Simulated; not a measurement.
**One structure, 3 elements: V3P2, Nb3P2, Ta3P2**

Plane-wave DFT with scalar-relativistic PAW potentials, cutoff 420 eV, Γ-centred meshes chosen by cell and gap, Gaussian smearing with energies taken to zero width. Every cell was relaxed (cell and atoms) in a run of its own, within the symmetry of its start. Functional: PBE.

All members share space group Pn-3m and the same sites; only the element on one set of sites changes (V, Nb, Ta). Members needn't be the stable form of their composition. Energies over the elements, where given, are against the elements' standard states in the same functional (H₂, N₂, O₂ and halogens uncorrected, Hg as a solid). The first member:

Space group Pn-3m:1 (No. 224). a = 5.475 Å, b = 5.475 Å, c = 5.475 Å, α = 90.00°, β = 90.00°, γ = 90.00°
```tsv
atom	site	symmetry	x	y	z
V	6d	-42.m	0.0000	0.5000	0.5000
P	4b	.-3m	0.2500	0.2500	0.2500
```

| compound | V (Å³/atom) | a (Å) | energy over elements (eV/atom) | largest moment (μB) |
| --- | --- | --- | --- | --- |
| V3P2 | 16.42 | 5.475 | -0.272 | 0.56 |
| Ta3P2 | 19.57 | 5.806 | -0.011 | no spin |

Task: Predict the member with Nb.

Result: V (Å³/atom) 19.73, a (Å) 5.822, energy over elements (eV/atom) -0.243, largest moment (μB) no spin. Interpolating linearly in period between V and Ta would give 17.99 Å³/atom (8.8 % too small), with -0.142 eV/atom over the elements. Over the whole series the volume has no steady trend down the group (least for V); all are metallic on the mesh; binding against the elements weakens. Ta is no larger than Nb here (19.57 against 19.73 Å³/atom), as one expects from the lanthanide contraction and relativistic shrinking of 6s.

Spin-orbit coupling is left out, which matters for the bands of heavy elements. Magnetic cells started from one order each; another order can shift an energy by tens of meV per atom.

Timing: 7 timed runs behind this needed 4.7 s to 5.2 min of wall time each (median 5.6 s), on one thread of Arm Neoverse V1 or Arm Neoverse V2 (where recorded). Launch command of the longest: `dft run input.yaml --threads 1 --pin off --max-ram 2560MiB --backend cpu --events-out ev --progress --plain --runs-dir out`. Some hosts were shared, so the times are rough. The program was a development build.
